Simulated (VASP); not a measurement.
The system is CuO.

```
Cu O
1.0
     2.55255    0.00000    0.00000
     0.00000    2.55255    0.00000
     0.00000    0.00000    2.55255
Cu O
1 1
Cartesian
  0.0000 0.0000 0.0000
  1.2763 1.2763 1.2763
```

Measurements of this composition are mostly on another form, of space group No. 15.

- Program: VASP 6.6.1
- Task: relaxation of cell and atoms
- Functional: r2SCAN
- Dispersion: D3(BJ)
- Potentials or basis: VASP PAW PBE potentials, release 64 (Cu, O)
- Cutoff: 600 eV
- k mesh: 10 × 10 × 10
- Occupations: gaussian, width 0.05 eV
- Spin: no spin polarisation

At the start: pressure 9.3 GPa; volume 8.32 Å³/atom.

Problem. How do energy, volume and symmetry change on relaxing?

Solution. Over 3 steps the energy falls by 9.6 meV/atom and the volume is 8.66 Å³/atom (+4.1 %); space group Pm-3m (No. 221, to 0.05 Å).

The path:
```tsv
step	energy change (eV)	largest force (eV/Å)	pressure (GPa)	volume (Å³)
1	0.0000	0.0000	9.29	16.63
2	-0.0103	0.0000	-5.49	17.82
3	-0.0192	0.0000	-0.02	17.32
```

Final structure:
```xyz
2
Lattice="2.5873 0.0000 0.0000 0.0000 2.5873 0.0000 0.0000 0.0000 2.5873" Properties=species:S:1:pos:R:3 pbc="T T T"
Cu    0.0000    0.0000    0.0000
O     1.2937    1.2937    1.2937
```

Caveat: the PAW data sets were made with another functional, which shifts forces and pressure a little; an odd number of electrons without spin polarisation forces a metal; a magnetic or distorted state may lie lower; the run has no spin polarisation; pairwise dispersion overbinds metals, which lowers pressure and volume.

Run time: the r2SCAN+D3(BJ) cell relaxation behind this (2 atoms in its input) took 2 min of wall time on one MPI rank of Intel Xeon Platinum 8259CL (Skylake/Cascade Lake). Launch command: `mpirun -np 1 vasp_std > vasp.out`. The host was shared with other jobs.
